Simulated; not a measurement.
This guess for Ga3O4 is about to be relaxed.

Space group P-43m (No. 215). a = 4.607 Å, b = 4.607 Å, c = 4.607 Å, α = 90.00°, β = 90.00°, γ = 90.00°
| atom | site | symmetry | x | y | z |
| --- | --- | --- | --- | --- | --- |
| Ga | 3d | -42.m | 0.0000 | 0.0000 | 0.5000 |
| O | 4e | .3m | 0.7207 | 0.7207 | 0.7207 |

Computed with DFT PBE, scalar-relativistic, plane waves, PAW. Cutoff 420 eV, Gaussian smearing, Γ-centred meshes. Cell and atoms relax first on a coarse mesh, the cell is then made exact in the group found at 0.06 to 0.08 Å, and last on a converged mesh; the steps can't lower the symmetry of their start. No spin polarisation.

A guess keeps its type if space group and coordination stay and the shape of the cell changes little (axis ratios within about 15 %, angles within 6°); the volume may change.

Question: Does it keep its structure type, or change into something else?

Answer: It keeps its type. The symmetry stays P-43m (No. 215). The volume per atom shrinks by 2.4 %, from 14.0 to 13.6 Å³. The shortest distance goes from 2.08 Å (Ga–O) to 1.94 Å (Ga–O). Counting neighbours within 15 % of an atom's shortest distance, the start has Ga 4, O 3 and the end Ga 4, O 3.

The zero of energy is the elements' standard structures at the same level (O₂ as a molecule); no fitted shifts are applied.

Question: At what energy does it end?

Answer: −1.55 eV/atom.

The last run used an 8×8×8 mesh for its 7-atom cell and Gaussian smearing of 0.10 eV. An odd number of electrons in the primitive cell allows no gap without spin; a larger cell or a magnetic state could open one. A later test with randomly moved atoms came back to the same energy, though modes that don't fit the test's cell weren't probed. Another cell of the same search, in R-3m, lies 35 meV/atom lower, so this cell isn't the stable form at this level.

Wall time of the runs with 7 atoms in the input, where recorded: PBE single point (2 runs), 5.8 s each; PBE cell relaxation (3 runs), 10 s to 4 min each. They ran on one thread of Intel Xeon 6975P-C (Granite Rapids). Launch command: `dft run input.yaml --threads 1 --pin off --max-ram 2560MiB --backend cpu --events-out ev --progress --plain --runs-dir out`. The times give a sense of scale, and aren't a controlled comparison. The hosts were shared, and the program was a development build.
